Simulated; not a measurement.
Input

```yaml
crystal:
  lattice:
    - [4.5787124344, 0.0, 0.0]
    - [0.0, 4.5787124344, 0.0]
    - [0.0, 0.0, 4.5787124344]
  atoms:
    - { symbol: K, position: [0.0, 0.0, 0.0] }
hamiltonian:
  xc: blyp
  pseudopotentials:
    kind: paw
    paw:
      K: "pseudopotentials/K.paw"
basis:
  ecutwfc: 420
  fft_grid_basis: typed
kpoints:
  mp_grid: { grid: [8, 8, 8], shift: [0, 0, 0] }
magnetization:
  spin_polarized: false
scf:
  occupations: { method: fermi_dirac, width: 0.1 }
  lower_state_search: "off"
output:
  stress: true
```

Terminal output

```
Engine: dft, aarch64-unknown-linux-gnu
Pseudopotentials: kind: paw
Pseudopotential: K, paw, valence charge 9, recommended cutoff 420 eV (normal) 
Functional definition: BLYP
  parameter beta = 0.0042
  parameter a = 0.04918
  parameter b = 0.132
  parameter c = 0.2533
  parameter d = 0.349
  exchange = b88_x(beta = beta)
  correlation = lyp_c(a = a, b = b, c = c, d = d)
Crystal: 1 atoms, lattice volume = 95.991 Å³
Basis set: ecut = 420 eV, 1863 PW (Γ), exchange–correlation on 64×64×64 points (8 copies of the dense FFT grid, shifted against one another)
Bands: 9, of which v1, the nominal top of the filled ones, is band 5 counted from 1 (4 counted from 0)
Symmetry: 48 space group operations
Space group: Pm-3m (ITA 221), of the structure as read, at distance tolerance 4.6e-5 Å
k-points: 35 of 512
Non-local potential: K, projectors of the file, l = 0: 3, l = 1: 2, l = 2: 2
PAW form: soft (Blöchl's): semilocal exchange-correlation on the pseudo side does not see the compensation charge
PAW frozen core: K, regenerated for the run's functional, and the local potential with it (the file was generated under x = pbe(κ = 0.804, μ = 0.2195149727645171), c = pbe(β = 0.06672455060314922))
PAW one-centre angular grid: K, 110 points (default); XC on 64 Gauss nodes
Initial density: superposition of atomic densities (neutral atoms: chi_scale 0, normalization atom), corrected by the library's trained network
Initial wavefunctions: pseudopotential atomic-orbital guess
Functional: x = b88, c = lyp
SCF iter   1: F=—  HF=-1543.398838 eV  |F-HF|=—  |Δ(HF+E_count)|=         —  Δρ=2.14e-3  dr2=3.52e-3  ethr=1.77e-3  ⟨swp⟩=5.2  Hψ=2304  notcnv=0
SCF iter   2: F=—  HF=-1543.398926 eV  |F-HF|=—  |Δ(HF+E_count)|=   8.74e-5  Δρ=1.29e-3  dr2=2.03e-3  ethr=3.91e-5  ⟨swp⟩=1.0  Hψ=595  notcnv=0
SCF iter   3: F=—  HF=-1543.400365 eV  |F-HF|=—  |Δ(HF+E_count)|=   1.44e-3  Δρ=4.64e-4  dr2=3.16e-4  ethr=2.26e-5  ⟨swp⟩=2.6  Hψ=486  notcnv=0
SCF iter   4: F=—  HF=-1543.400759 eV  |F-HF|=—  |Δ(HF+E_count)|=   3.95e-4  Δρ=2.32e-4  dr2=6.57e-5  ethr=3.51e-6  ⟨swp⟩=2.0  Hψ=484  notcnv=0
SCF iter   5: F=—  HF=-1543.400794 eV  |F-HF|=—  |Δ(HF+E_count)|=   3.48e-5  Δρ=6.40e-5  dr2=3.51e-6  ethr=7.30e-7  ⟨swp⟩=2.5  Hψ=467  notcnv=0
SCF iter   6: F=-1543.400796 eV  HF=-1543.400796 eV  |F-HF|=6.37e-9  |Δ(HF+E_count)|=   2.40e-6  Δρ=9.87e-6  dr2=8.16e-8  ethr=1.11e-9  ⟨swp⟩=2.8  Hψ=1129  notcnv=0
SCF 1 converged in 6 iterations: F = -1543.400796 eV  dr2 = 8.16e-8
SCF converged after 6 iterations
Free energy (F): -1543.400796 eV
Harris-Foulkes:  -1543.400796 eV  (|F-HF|=6.37e-9)
Internal energy: -1543.374439 eV  (E = F + TS)
E sigma→0 (E₀):  -1543.387618 eV
Entropy (-TS):   -0.026357 eV (-26.357 meV/atom)
Fermi energy:    1.218767 eV
--- Per-component energies (eV) ---
  E_band       = -150.685296
  E_kinetic    = 251.589847
  E_local      = -826.077179  (includes V_loc(G=0)·N_el)
  E_nonlocal   = 13.702698
  E_hartree    = 299.879052
  E_xc         = -131.924629
  E_vxc        = -160.329234  (∫ρ·V_xc dr)
  E_paw        = -789.179009  (= ΣΔE_a)
  E_vpaw       = -29.336934  (= ΣTr[D̂ρ^β])
  E_aug_tail   = -0.000003  (compensation charges beyond the density's cutoff)
  E_ewald      = -361.383506
  E_core_change = 0.018291  (= ΣΔE_core)
  E_smearing   = -0.026357  (= −TS)
  E_closure    = -0.000000  (closes the sum)
  Σ components = -1543.400796   (vs F -1543.400796, Δ=0.00e0)
--- Stress (GPa, compression-positive) ---
       -0.175000      -0.000000      -0.000000
        0.000000      -0.175000       0.000000
        0.000000       0.000000      -0.175000
  P = ⅓ Tr σ = -0.1750 GPa (-1.750 kbar)
```

Run time: the BLYP equation of state behind this took 0.91 s of wall time on 2 threads of Arm Neoverse V1. The host was shared, and the program was a development build.
